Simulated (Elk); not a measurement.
# Band table of a virtual crystal with nuclear charges 80.75, 53.00

```
cell (Å)
  3.4118 0.0000 0.0000
  0.0000 3.4118 0.0000
  0.0000 0.0000 3.4118
atom  nuclear charge  fractional position
  1  80.75  0.0000 0.0000 0.0000
  2  53.00  0.5000 0.5000 0.5000
```

The cell is a prototype at a set volume, not relaxed; it needn't be the stable phase.

Computed with Elk 11.2.3 (with local patches); functional PBE, scalar-relativistic. Settings: a Γ-centred 10×10×10 k mesh, Fermi–Dirac smearing of 0.054 eV, R·Kmax = 7.5, lmax = 8, sphere radii Z=80.75 2.40, I 2.40 bohr, no spin polarisation. Methods: all-electron APW+lo with Dirac cores.

This run: nuclear charges 80.75 and 53.

Fractional nuclear charges stand for the mean of neighbouring elements (virtual-crystal approximation).

Spin–orbit coupling is left out of the bands (the Dirac cores keep it), which matters for the heavy atoms. Elk's basis wasn't converged run by run.

Path points, in fractions of the reciprocal vectors: Γ (0.000, 0.000, 0.000), X (0.000, 0.500, 0.000), M (0.500, 0.500, 0.000), R (0.500, 0.500, 0.500). The distance column jumps between branches of the path. Levels in eV from the Fermi level; bands 9 to 22, counted from the lowest band of the run. The gap is zero.

```
# k(1/Å) point b9 b10 b11 b12 b13 b14 b15 b16 b17 b18 b19 b20 b21 b22
0.000 Γ -17.30 -11.60 -11.60 -10.85 -10.85 -10.85 -4.14 -3.78 -3.78 -3.78 3.84 3.84 10.00 10.00
0.184 - -17.19 -11.59 -11.55 -10.89 -10.89 -10.85 -5.63 -3.61 -3.61 -2.57 3.84 4.42 9.13 9.13
0.368 - -16.87 -11.55 -11.49 -11.01 -11.01 -10.84 -7.28 -3.13 -3.13 -1.56 3.85 5.53 7.42 7.42
0.552 - -16.38 -11.52 -11.52 -11.14 -11.14 -10.83 -8.62 -2.44 -2.44 -0.71 3.85 4.54 5.74 5.74
0.737 - -15.87 -11.79 -11.50 -11.25 -11.25 -10.82 -9.38 -1.76 -1.76 0.23 2.87 3.86 4.45 4.45
0.921 X -15.61 -12.02 -11.50 -11.30 -11.30 -10.84 -9.58 -1.44 -1.44 1.36 1.45 3.86 3.93 3.93
1.105 - -15.57 -11.90 -11.45 -11.27 -11.24 -10.85 -9.53 -2.56 -1.45 0.25 2.23 4.13 4.54 4.60
1.289 - -15.46 -11.65 -11.29 -11.21 -11.07 -10.92 -9.40 -4.37 -1.62 -1.49 3.08 4.71 5.25 6.39
1.473 - -15.33 -11.47 -11.15 -11.00 -10.94 -10.76 -9.09 -6.05 -3.49 -1.53 3.90 5.49 5.63 7.90
1.657 - -15.22 -11.39 -11.10 -11.07 -10.61 -10.30 -8.51 -7.40 -5.10 -1.57 4.82 5.53 6.79 7.46
1.842 M -15.18 -11.36 -11.08 -11.08 -10.49 -9.98 -8.02 -8.02 -5.93 -1.59 5.52 5.52 6.72 7.65
2.059 - -15.25 -11.40 -11.10 -11.07 -10.64 -10.44 -8.13 -7.74 -4.74 -1.58 4.55 5.73 6.67 7.54
2.276 - -15.54 -11.53 -11.11 -11.03 -10.99 -10.93 -8.05 -7.04 -2.39 -1.72 3.35 5.92 6.31 7.79
2.493 - -16.10 -11.56 -11.20 -11.16 -11.07 -10.97 -7.69 -6.10 -2.21 -0.05 2.73 6.19 6.55 6.95
2.710 - -16.71 -11.52 -11.42 -11.08 -10.99 -10.90 -6.93 -5.07 -2.93 -0.27 4.41 5.35 5.91 7.36
2.927 - -17.15 -11.57 -11.54 -10.91 -10.89 -10.86 -5.67 -4.17 -3.54 -2.01 4.06 4.44 8.07 8.97
3.144 Γ -17.30 -11.60 -11.60 -10.85 -10.85 -10.85 -4.14 -3.78 -3.78 -3.78 3.84 3.84 10.00 10.00
3.372 - -17.13 -11.55 -11.55 -10.91 -10.88 -10.88 -5.66 -3.98 -3.98 -1.75 4.30 4.30 7.95 9.12
3.599 - -16.66 -11.45 -11.45 -11.03 -11.00 -11.00 -6.79 -4.44 -4.44 0.42 5.35 5.51 5.51 6.91
3.827 - -15.99 -11.34 -11.34 -11.11 -11.11 -11.00 -7.50 -4.88 -4.88 0.21 4.45 4.45 5.68 7.48
4.055 - -15.27 -11.51 -11.51 -10.95 -10.95 -10.68 -7.88 -5.10 -5.10 -1.58 2.28 2.28 6.53 9.85
4.283 - -14.58 -11.77 -11.77 -10.74 -10.74 -10.70 -7.40 -5.00 -5.00 -2.90 0.40 0.40 3.74 12.66
4.511 - -13.87 -11.95 -11.95 -11.44 -10.56 -10.56 -5.73 -4.65 -4.65 -3.53 -1.06 -1.06 0.50 15.75
4.739 R -13.38 -12.02 -12.02 -12.02 -10.49 -10.49 -4.38 -4.38 -4.38 -3.35 -1.70 -1.70 -1.70 18.43
4.956 - -13.84 -11.97 -11.94 -11.49 -10.58 -10.53 -5.50 -5.06 -4.28 -3.64 -1.42 -0.63 0.21 15.46
5.173 - -14.49 -11.83 -11.71 -10.80 -10.75 -10.64 -7.25 -5.77 -3.98 -3.31 -0.62 1.35 3.19 12.21
5.390 - -15.01 -11.65 -11.45 -11.05 -10.84 -10.52 -8.55 -5.52 -3.45 -2.59 0.55 3.36 6.41 9.22
5.607 - -15.36 -11.51 -11.46 -11.27 -10.95 -10.80 -9.25 -4.28 -2.70 -1.45 1.95 4.04 6.64 7.97
5.824 - -15.55 -11.86 -11.44 -11.33 -11.15 -10.86 -9.51 -2.59 -1.87 0.11 2.65 3.28 4.68 5.59
6.041 X -15.61 -12.02 -11.50 -11.30 -11.30 -10.84 -9.58 -1.44 -1.44 1.36 1.45 3.86 3.93 3.93
7.343 R -13.38 -12.02 -12.02 -12.02 -10.49 -10.49 -4.38 -4.38 -4.38 -3.35 -1.70 -1.70 -1.70 18.43
7.573 - -13.88 -11.92 -11.92 -11.47 -10.62 -10.49 -5.27 -5.27 -4.32 -4.11 -0.54 -0.54 -0.12 14.65
7.804 - -14.56 -11.65 -11.65 -10.93 -10.68 -10.50 -6.58 -6.58 -5.27 -3.33 1.59 1.59 2.55 10.88
8.034 - -15.02 -11.28 -11.28 -11.24 -10.51 -10.15 -7.60 -7.60 -5.78 -2.22 3.96 3.96 5.57 7.96
8.264 M -15.18 -11.36 -11.08 -11.08 -10.49 -9.98 -8.02 -8.02 -5.93 -1.59 5.52 5.52 6.72 7.65
```

Time and hardware: the Elk run behind this (2 atoms in its input) took 34 s (wall time) on one thread of Intel Xeon Platinum 8488C (Sapphire Rapids). Command: `OMP_NUM_THREADS=1 elk`. The host was shared with other jobs.
